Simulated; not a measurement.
ZnS, settings compared

The command:

```bash
dft run input.yaml --threads 1 --pin off --max-ram 2560MiB --backend cpu --events-out ev --progress --plain --runs-dir out
```

The input file (plane waves):

```yaml
crystal:
  lattice:
    - [3.278767, 0.0, 0.0]
    - [0.0, 3.278767, 0.0]
    - [0.0, 0.0, 3.278767]
  atoms:
    - { symbol: S, position: [0.0, 0.0, 0.0] }
    - { symbol: Zn, position: [0.5, 0.5, 0.5] }
  symmetry: { tolerance: 0.0003 }
kpoints:
  mp_grid: { grid: [6, 6, 6], shift: [0, 0, 0] }
magnetization:
  spin_polarized: false
scf:
  occupations: { method: gaussian, width: 0.0101 }
hamiltonian:
  pseudopotentials: { kind: paw }
  xc: pbesol
basis:
  ecutwfc: 420
output:
  forces: true
  stress: true
  eigenvalues: true
```

Origin of the cell: a known structure type with other elements, at an estimated volume, so it need not be a known compound.

Output of this run (shortened):

```
Pseudopotentials: kind: paw
Pseudopotential: S, paw, valence charge 6, recommended cutoff 420 eV (normal), S.paw
Pseudopotential: Zn, paw, valence charge 12, recommended cutoff 420 eV (normal), Zn.paw
Functional definition: PBEsol
  exchange = pbesol_x
  correlation = pbesol_c
Crystal: 2 atoms, lattice volume = 35.248 Å³
Basis set: ecut = 420 eV, 739 PW (Γ), exchange–correlation on 48×48×48 points (8 copies of the dense FFT grid, shifted against one another)
Bands: 13, of which v1, the nominal top of the filled ones, is band 9 counted from 1 (8 counted from 0)
Symmetry: 48 space group operations
Space group: Pm-3m (ITA 221), of the structure as read, at distance tolerance 9.8e-4 Å
k-points: 20 of 216
[… 4 lines left out …]
Initial density: superposition of atomic densities (neutral atoms: chi_scale 0, normalization atom), corrected by the library's trained network
Functional: x = pbesol(κ = 0.804, μ = 0.123457), c = pbesol(β = 0.046)
SCF iter   1: F=—  HF=-4165.467776 eV  Δρ=9.49e-3  dr2=5.81e-2
SCF iter   2: F=—  HF=-4165.477292 eV  Δρ=9.57e-3  dr2=6.56e-2  defer=2
SCF iter   3: F=—  HF=-4165.458407 eV  Δρ=3.81e-3  dr2=1.06e-2  defer=2
SCF iter   4: F=—  HF=-4165.458762 eV  Δρ=3.61e-3  dr2=9.15e-3
SCF iter   5: F=—  HF=-4165.457376 eV  Δρ=1.85e-3  dr2=2.56e-3
[… 2 lines left out …]
SCF iter   8: F=—  HF=-4165.457240 eV  Δρ=4.45e-4  dr2=1.44e-4
SCF iter   9: F=—  HF=-4165.457233 eV  Δρ=1.71e-4  dr2=2.13e-5
SCF iter  10: F=—  HF=-4165.457253 eV  Δρ=5.69e-5  dr2=2.33e-6
SCF iter  11: F=—  HF=-4165.457253 eV  Δρ=1.50e-5  dr2=1.62e-7
SCF iter  12: F=-4165.457253 eV  HF=-4165.457253 eV  Δρ=4.58e-6  dr2=1.55e-8
SCF 1 converged in 12 iterations: F = -4165.457253 eV  dr2 = 1.55e-8
SCF converged after 12 iterations
Free energy (F): -4165.457253 eV
Harris-Foulkes:  -4165.457253 eV  (|F-HF|=1.31e-8)
Internal energy: -4165.456342 eV  (E = F + TS)
E sigma→0 (E₀):  -4165.456797 eV
Entropy (-TS):   -0.000911 eV (-0.455 meV/atom)
Fermi energy:    7.970557 eV
--- Per-component energies (eV) ---
  E_band       = 32.837932
  E_kinetic    = 234.092850
  E_local      = -1825.329439  (includes V_loc(G=0)·N_el)
  E_nonlocal   = 647.333052
  E_hartree    = 760.015044
  E_xc         = -229.046955
  E_vxc        = -136.308563  (∫ρ·V_xc dr)
  E_paw        = -2378.328238  (= ΣΔE_a)
  E_vpaw       = -406.981316  (= ΣTr[D̂ρ^β])
  E_aug_tail   = -0.000378  (compensation charges beyond the density's cutoff)
  E_ewald      = -1375.051581
  E_core_change = 0.859304  (= ΣΔE_core)
  E_smearing   = -0.000911  (= −TS)
  Σ components = -4165.457253   (vs F -4165.457253, Δ=0.00e0)
--- Forces (eV/Å), atoms counted from 1 ---
  atom   1  S     -0.000000     0.000000     0.000000
  atom   2  Zn     0.000000    -0.000000    -0.000000
  max |Σ_I F_I| component: 0.0 eV/Å
--- Stress (GPa, compression-positive) ---
       -9.070660       0.000000       0.000000
        0.000000      -9.070660       0.000000
        0.000000       0.000000      -9.070660
  P = ⅓ Tr σ = -9.0707 GPa (-90.707 kbar)
```

The same input was run again with these changes:

1. `scf.occupations.method` gaussian → fermi_dirac; `scf.occupations.width` 0.0101 → 0.2; `scf.mixing.preconditioner` default → kerker_dos
2. `scf.occupations.method` gaussian → fermi_dirac; `scf.occupations.width` 0.0101 → 0.025; `kpoints.mp_grid.shift` [0, 0, 0] → [0.5, 0.5, 0.5]
3. `kpoints.mp_grid.shift` [0, 0, 0] → [0.5, 0.5, 0.5]
4. `total_charge` default → 6; `scf.max_iter` default → 60

```json
{"run": "base", "end": "converged", "SCF iterations": "12", "P (GPa)": "-9.07", "max force component (eV/Å)": "0.000", "gap on mesh (eV)": "none", "moment (μB)": "–", "ΔE(σ→0) (meV/atom)": "0"}
{"run": "1", "end": "converged", "SCF iterations": "7", "P (GPa)": "-8.72", "max force component (eV/Å)": "0.000", "gap on mesh (eV)": "–", "moment (μB)": "–", "ΔE(σ→0) (meV/atom)": "-10.58"}
{"run": "2", "end": "converged", "SCF iterations": "8", "P (GPa)": "-8.61", "max force component (eV/Å)": "0.000", "gap on mesh (eV)": "0.11", "moment (μB)": "–", "ΔE(σ→0) (meV/atom)": "2.60"}
{"run": "3", "end": "converged", "SCF iterations": "6", "P (GPa)": "-8.52", "max force component (eV/Å)": "0.000", "gap on mesh (eV)": "0.07", "moment (μB)": "–", "ΔE(σ→0) (meV/atom)": "2.43"}
{"run": "4", "end": "converged", "SCF iterations": "16", "P (GPa)": "–", "max force component (eV/Å)": "0.000", "gap on mesh (eV)": "0.35", "moment (μB)": "–", "ΔE(σ→0) (meV/atom)": "–"}
```

Energies are compared only where functional, datasets, charge and starting cell are the same.

Not properties of the system: run 1 (too coarse or loose: `scf.occupations.width` = 0.2), run 4 (a charge that the system can't hold).

Caveats of the base run: the k mesh is coarse if the cell is a metal.

Run 1: wide smearing.
Run 4: charged cell with a uniform background, whose pressure depends on convention.

The base run took 1.3 s on 1 thread of Arm Neoverse V1 (shared host), peak memory 0.27 GiB, from the program's own first density.
